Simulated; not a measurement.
A trial form of Ga₃BAs₄

All numbers below come from an electronic-structure code, DFT PBE, scalar-relativistic, plane waves, PAW. Cutoff 420 eV, Gaussian smearing, Γ-centred meshes. Cell and atoms relax first on a coarse mesh, the cell is then made exact in the group found at 0.06 to 0.08 Å, and last on a converged mesh; the steps can't lower the symmetry of their start. No spin polarisation.

The guess for Ga₃BAs₄ was proposed by analogy with related compounds (P-4m2, No. 115). Its size is a guess.

Space group P-4m2 (No. 115). a = 3.770 Å, b = 3.770 Å, c = 10.650 Å, α = 90.00°, β = 90.00°, γ = 90.00°
```tsv
atom	site	symmetry	x	y	z
Ga	1d	-4m2	0.0000	0.0000	0.5000
Ga	2f	2mm.	0.5000	0.5000	0.2400
B	1a	-4m2	0.0000	0.0000	0.0000
As	2g	2mm.	0.5000	0.0000	0.8950
As	2g	2mm.	0.0000	0.5000	0.6300
```

Formation energies are uncorrected and refer to the elements' standard structures at the same level.

Question: Where does the relaxation end?

Answer: The symmetry stays P-4m2 (No. 115). The volume per atom grows by 11.0 %, from 18.9 to 21.0 Å³. The shortest distance goes from 2.19 Å (B–As) to 2.24 Å (B–As). Conventional cell: a = 3.871 Å, c = 11.217 Å. Ga on a site of symmetry -4m2 is surrounded by 4 As at 2.44 Å; Ga on a site of symmetry 2mm has 4 As at 2.44–2.45 Å; B has 4 As at 2.24 Å; As on its first site is surrounded by 2 B at 2.24 Å and 2 Ga at 2.45 Å; around As on its second site lie 4 Ga at 2.44 Å.

```
CELL_PARAMETERS angstrom
3.87068 0.00000 0.00000
0.00000 3.87068 0.00000
0.00000 0.00000 11.21727
ATOMIC_POSITIONS crystal
Ga 0.00000 0.00000 0.50000
Ga 0.50000 0.50000 0.23439
Ga 0.50000 0.50000 0.76561
B 0.00000 0.00000 0.00000
As 0.50000 0.00000 0.89989
As 0.00000 0.50000 0.10011
As 0.00000 0.50000 0.63302
As 0.50000 0.00000 0.36698
```

Question: How does it come out in energy, and is it a metal?

Answer: The formation energy is −0.133 eV/atom. The gap on the 10×10×4 mesh of the 8-atom cell is 0.36 eV.

The last run used Gaussian smearing of 0.02 eV. Kohn–Sham gaps at this level usually fall short of measured ones. The reference form of As is held partly by dispersion forces, which this level lacks. Small gaps are read on the mesh alone, and bands can cross between its points. A structure relaxed within its symmetry needn't be a true minimum. Another cell of the same search, in Pmn2_1, lies 67 meV/atom lower, so this cell isn't the stable form at this level.

Run times: 3 of the runs behind this (PBE cell relaxation; inputs of 8 to 16 atoms) took 27 s to 13 min of wall time each, on one thread of Intel Xeon 6975P-C (Granite Rapids). Launch command: `dft run input.yaml --threads 1 --pin off --max-ram 2560MiB --backend cpu --events-out ev --progress --plain --runs-dir out`. The hosts were shared, so the times are rough. The program was a development build.
